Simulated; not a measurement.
The cell below belongs to a search over invented structures; it isn't taken from experiment.

Input and command of a plane-wave DFT calculation:

```yaml
crystal:
  lattice:
    - [4.832156205, 0.0, 0.0]
    - [0.0, 6.3509672018, 0.0]
    - [0.0, 0.0, 2.8617654954]
  atoms:
    - { symbol: P, position: [0.0440061555, 0.333468247, 0.0] }
    - { symbol: P, position: [0.9559938445, 0.666531753, 0.0] }
    - { symbol: P, position: [0.4559938445, 0.833468247, 0.5] }
    - { symbol: P, position: [0.5440061555, 0.166531753, 0.5] }
    - { symbol: C, position: [0.7697539222, 0.7065127253, 0.5] }
    - { symbol: C, position: [0.2302460778, 0.2934872747, 0.5] }
    - { symbol: C, position: [0.7302460778, 0.2065127253, 0.0] }
    - { symbol: C, position: [0.2697539222, 0.7934872747, 0.0] }
basis:
  ecutwfc: 420
kpoints:
  mp_grid: { grid: [6, 4, 10] }
hamiltonian:
  xc: pbe
scf:
  occupations: { method: gaussian, width: 0.02 }
output:
  forces: true
  stress: true
  eigenvalues: true
relax:
  adjacent_minimum: "off"
  f_tol: 0.01
  max_steps: 30
  cell: { stress_tol: 0.1, fix: [volume] }
```

```bash
dft run input.yaml --threads 1 --pin off --max-ram 2560MiB --backend cpu --events-out ev --progress --plain --runs-dir out
```

Processor: Intel(R) Xeon(R) Platinum 8488C (Sapphire Rapids), 1 thread, on a host shared with other jobs.

**Question.** How long does it run, and how much memory does it take?

**Answer.** About 61 s, peak memory 0.46 GiB. It solves 26 bands at 72 k points (after reduction by symmetry) with about 1721 plane waves, in 48 SCF iterations over 8 ionic steps.
